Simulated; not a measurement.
# Ga2AsN (ordering on zincblende): the band gap by level of theory

All numbers come from a plane-wave code. All values are calculated for a non-magnetic cell, which may be hypothetical.

An ordered 4-atom cell of Ga2AsN on the zincblende lattice (R3m), relaxed with r2SCAN. The symmetry is R3m (No. 160, trigonal); a = 3.593 Å, c = 17.950 Å in the conventional setting, 16.72 Å³ an atom. N has 4 Ga at 1.95–2.14 Å; As has 4 Ga at 2.33–2.44 Å; Ga has 3 N at 2.14 Å and 1 As at 2.44 Å; Ga has 1 N at 1.95 Å and 3 As at 2.33 Å.

```yaml
crystal:
  lattice:
    - [1.79643, 1.03717, 5.98328]
    - [-1.79643, 1.03717, 5.98328]
    - [0.00000, -2.07434, 5.98328]
  atoms:
    - { symbol: N, position: [0.00086, 0.00086, 0.00086] }
    - { symbol: As, position: [0.50195, 0.50195, 0.50195] }
    - { symbol: Ga, position: [0.63783, 0.63783, 0.63783] }
    - { symbol: Ga, position: [0.10936, 0.10936, 0.10936] }
```

Relaxed lattice by functional, symmetry kept:
```
functional  k mesh  a (Å)   c (Å)  volume (Å³/atom)
       PBE   8×8×8  3.631  18.272             17.38
    r2SCAN   8×8×8  3.593  17.950             16.72
```

On this one geometry the levels give:
```
  level  k mesh             gap (eV)  kind  edges  least direct gap (eV)       rough cost
    PBE   8×8×8  none (overlap 0.52)     –      –                      –  11 core-seconds
PBE+SOC   8×8×8  none (overlap 0.39)     –      –                      –  60 core-seconds
 r2SCAN   8×8×8  none (overlap 0.46)     –      –                      –  23 core-seconds
```
All runs use a smearing of 0.02 eV.
Wave cutoffs: 420 eV, 500 eV (r2SCAN).
Points off the special ones are mesh points or PBE's searched band edges, reused at the other levels.
Costs come from shared machines and give only the order; PBE's includes the band path.

With r2SCAN the bands overlap by 0.46 eV (counted from 1, band 23 peaks at Γ and band 24 bottoms out at L–Γ (0.75 of the way from L)): no gap. PBE+SOC gives no gap: the lowest nominally empty band dips 0.39 eV below the top of the last filled one (its bottom at L–Γ (0.70 of the way from L), the top at Γ), so the cell is a metal or semimetal at this level.

No level opens a gap, but no hybrid is among them, and semilocal functionals can close a real gap.

Only the levels marked +SOC include spin-orbit coupling.
